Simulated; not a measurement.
## Structures of SiPbS$_{3}$: which is lowest?

Plane-wave DFT with scalar-relativistic PAW potentials, cutoff 420 eV, Γ-centred meshes chosen by cell and gap, Gaussian smearing with energies taken to zero width. Every cell was relaxed (cell and atoms) in a run of its own, within the symmetry of its start. Functional: PBE.

Relaxed structures (starts from databases or built by putting these elements on another compound's sites):
A. Pm, 5 atoms in the computed cell, a = 5.920 Å, b = 3.678 Å, c = 6.322 Å, β = 96.6°; sites (symmetry × multiplicity) Si m × 1, Pb m × 1, S m × 1 + m × 1 + m × 1; start: built
B. R-3c, 10 atoms in the computed cell, a = 6.712 Å, c = 15.443 Å; sites (symmetry × multiplicity) Si -3. × 6, Pb 32 × 6, S .2 × 18; start: built

**Question.** Rank them by energy. Could pressure change the order?

**Answer.**
| structure | group | E − E(lowest) (meV/atom) | V (Å³/atom) | gap on mesh (eV) |
| --- | --- | --- | --- | --- |
| A | Pm | 0.0 | 27.35 | 1.42 |
| B | R-3c | 273 | 20.08 | 0.32 |

A is lowest, 273 meV/atom under B. B is denser by 7.26 Å³/atom, so pressure favours it: ΔE/ΔV, with ΔE in eV and 1 eV/Å³ = 160.2 GPa, gives about 6 GPa for equal enthalpy if both cells were rigid, a rough figure since the two compress differently. Without a dispersion term the weakly bound lowest cell is too large, so ΔV and this pressure are artefacts in part: a slight pressure closes the gap between layers first. Other structures may lie lower than all of these, and vibrations aren't counted.

Spin-orbit coupling is left out, which matters for the bands of heavy elements. For Tl, Pb and Bi spin-orbit coupling shifts energies too.

Run times: 3 timed runs behind this (PBE cell relaxation; inputs of 5 to 10 atoms) needed 59 s to 1.9 min of wall time each, on one thread of Arm Neoverse V1 or virtual AMD Turin (Zen 5). Launch command: `dft run input.yaml --threads 1 --pin off --max-ram 2560MiB --backend cpu --events-out ev --progress --plain --runs-dir out`. The hosts were shared, and the program was a development build.
